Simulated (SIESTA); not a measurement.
TaO2:

```
CELL_PARAMETERS angstrom
1.52804 0.88222 4.61985
-1.52804 0.88222 4.61985
0.00000 -1.76443 4.61985
ATOMIC_POSITIONS crystal
Ta 0.00000 0.00000 0.00000
O 0.25200 0.25200 0.25200
O 0.74800 0.74800 0.74800
```

The cell was built by a generator and needn't be a form met in nature.

Base run:

```yaml
Program: SIESTA 5.4.2
Functional: PBEsol
Potentials_or_basis: PseudoDojo 0.4 standard (PBEsol files)
Basis: DZP (energy shift 0.002 Ry)
Grid_cutoff: 800 Ry
Energy_shift: 0.002 Ry
k_mesh: 8 × 8 × 8
Occupations: fermi-dirac, width 0.05 eV
Spin: collinear spin, ferromagnetic start
Starting_moments: "[0.5, 0.0, 0.0] μB"
Hubbard_terms: Ta d U = 4.5 eV
```

Its results: pressure 1.3 GPa; largest force 0.759 eV/Å.

The run is repeated on the same cell with these changes: hubbard terms from Ta d U = 4.5 eV to none; fixed moment from none to 0 μB. What comes out?

Pressure -5.9 GPa; largest force 0.473 eV/Å.

Caveats: semicore shells carry a single zeta, which can move pressures by several GPa and volumes by a few percent; the basis of atomic orbitals isn't converged, which shifts pressures, moduli and gaps; the total moment is fixed, so each spin has its own Fermi level (some runs).

Of two timed runs behind this (inputs of 3 atoms), the shorter took 4.6 min of wall time and the longer 17 min, on one thread of Arm Neoverse V1. Of these: PBEsol single point, 4.6 min. Launch command of the longer: `siesta < TaO2.fdf > TaO2.out 2>&1`. The hosts were shared with other jobs, which can slow a run.
